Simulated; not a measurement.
## Energy ranking of Mg₃GeN structures

These are results of DFT PBE, scalar-relativistic, plane waves, PAW, not measurements. Settings: cutoff 420 eV, Γ-centred meshes spaced at most about 0.3 Å⁻¹, and about 0.25 Å⁻¹ or finer for metals (2π included), Gaussian smearing. No spin polarisation.

The zero of energy is the elements' standard structures at the same level (N₂ as a molecule); no fitted shifts are applied.

Temperature and zero-point effects are left out. Only the structures computed here compete, so a lower one can exist. For metals, differences of a few meV/atom aren't resolved.

Invented guesses were relaxed alike, and ends that match in structure were merged. ΔE counts from the first row. Coordination counts Ge or N atoms around Mg (for each partner element, those within 1.25 times its shortest distance or 1.15 times the sum of covalent radii, where it is the nearest in units of that sum or under 1.3; a plus sign parts groups by distance over the sum of covalent radii; the shortest distance is added where it exceeds 1.18 times the sum of covalent radii; a slash parts the counts of unlike sites). The ends were matched against large subsets of the Crystallography Open Database and the Materials Project, so a missing match doesn't prove that a structure is unreported.

```tsv
#	reached from	type and space group	atoms	Å³/atom	coordination	ΔE (meV/atom)	gap on mesh (eV)	in databases
1	K3IO type (Pm-3m)	antiperovskite, Pm-3m (No. 221)	5	15.6	Mg 2+4	0	0.00	no match
2	GaNi3As type (P-6m2)	P-6m2 (No. 187)	5	18.1	Mg 3/3+3	922	0.00	no match
3	random cell	P6/mmm (No. 191)	5	21.5	Mg 4 from 3.4 Å	960	0.00	no match
4	random cell	P4/mmm (No. 123)	5	24.8	Mg 2/2+2	1045	0.00	no match
5	random cell	P6/mmm (No. 191)	5	22.9	Mg 2	1052	0.00	no match
6	ScBRh3 type (Pm-3m)	antiperovskite, Pm-3m (No. 221)	5	23.4	Mg 2	1384	0.00	no match
```

The lowest: Space group Pm-3m (No. 221), cubic, a = 4.276 Å. Mg has 2 N at 2.14 Å, 4 Ge at 3.02 Å and 8 Mg at 3.02 Å; Ge has 12 Mg at 3.02 Å; N has 6 Mg at 2.14 Å. Its energy over the elements is −0.42 eV/atom. It lies below the elements, which doesn't yet make it stable against other compounds or structures. An observed structure of this formula, if there is one, may be missing.

```
Mg Ge N
1.0
     4.27642    0.00000    0.00000
     0.00000    4.27642    0.00000
     0.00000    0.00000    4.27642
Mg Ge N
3 1 1
Direct
  0.50000 0.00000 0.00000
  0.00000 0.50000 0.00000
  0.00000 0.00000 0.50000
  0.50000 0.50000 0.50000
  0.00000 0.00000 0.00000
```

The second: Space group P-6m2 (No. 187), hexagonal, a = 4.197 Å, c = 5.933 Å. Mg on a site of symmetry 3m has 1 Mg at 2.56 Å, 3 N at 2.74 Å, 3 Ge at 2.95 Å and 3 Mg at 2.95 Å; around Mg on a site of symmetry -6m2 lie 3 Ge at 2.42 Å, 6 Mg at 2.95 Å and 2 N at 2.97 Å; Ge is surrounded by 3 Mg at 2.42 Å and 6 Mg at 2.95 Å; N has 6 Mg at 2.74 Å and 2 Mg at 2.97 Å. Counting Ge or N atoms around Mg, the first has Mg 2+4 and the second has Mg 3/3+3. Cells relaxed within their symmetry can be saddle points.

```
Mg Ge N
1.0
     4.19702    0.00000    0.00000
    -2.09851    3.63472    0.00000
     0.00000    0.00000    5.93325
Mg Ge N
3 1 1
Direct
  0.66667 0.33333 0.78461
  0.66667 0.33333 0.21539
  0.33333 0.66667 0.50000
  0.00000 0.00000 0.50000
  0.33333 0.66667 0.00000
```

Some types were kept out of the candidates beforehand, so the set may lack a known form.
